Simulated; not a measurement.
## SiO: rattling a relaxed structure

The cell was found from a proposed guess, not taken from experiment.

The calculation used DFT PBE, scalar-relativistic, plane waves, PAW. Plane waves to 420 eV, a k mesh through Γ of 6×6×4 on the computed 8-atom cell and Gaussian smearing (0.02 eV); no spin polarisation.

The cell below (8 atoms, space group P-4 (No. 81)) is relaxed within its symmetry.

```yaml
crystal:
  lattice:
    - [4.35197, 0.00000, 0.00000]
    - [0.00000, 4.35197, 0.00000]
    - [0.00000, 0.00000, 6.74818]
  atoms:
    - { symbol: Si, position: [0.00000, 0.00000, 0.00000] }
    - { symbol: Si, position: [0.00000, 0.50000, 0.68890] }
    - { symbol: Si, position: [0.50000, 0.00000, 0.31110] }
    - { symbol: Si, position: [0.50000, 0.50000, 0.50000] }
    - { symbol: O, position: [0.75168, 0.85110, 0.15214] }
    - { symbol: O, position: [0.14890, 0.75168, 0.84786] }
    - { symbol: O, position: [0.85110, 0.24832, 0.84786] }
    - { symbol: O, position: [0.24832, 0.14890, 0.15214] }
```

For the test it was strained at random (σ = 1.5 % a component), the atoms were moved at random (σ = 0.15 Å), and all was relaxed again on a coarse 4×4×2 mesh (in the run’s order of axes) with 0.10 eV smearing, with no symmetry imposed.

Question: Is the structure stable against such a distortion?

Answer: It returns, within 1 meV/atom of the unmoved cell on that mesh and with the same symmetry when read at 0.1 Å (P1 at 0.01 Å, so small strains and shifts remain). So it is stable against the distortions that fit this cell and that this random move excites. Modes that don't fit the cell aren't tested.

Wall times with 8 atoms in the input, where recorded: PBE single point, 3.5 s; PBE cell relaxation (2 runs), 48 to 76 s each. They ran on one thread of Arm Neoverse V2. Launch command: `dft run input.yaml --threads 1 --pin off --max-ram 2560MiB --backend cpu --events-out ev --progress --plain --runs-dir out`. The times give a sense of scale, and aren't a controlled comparison. The hosts were shared with other jobs. The program was a development build.
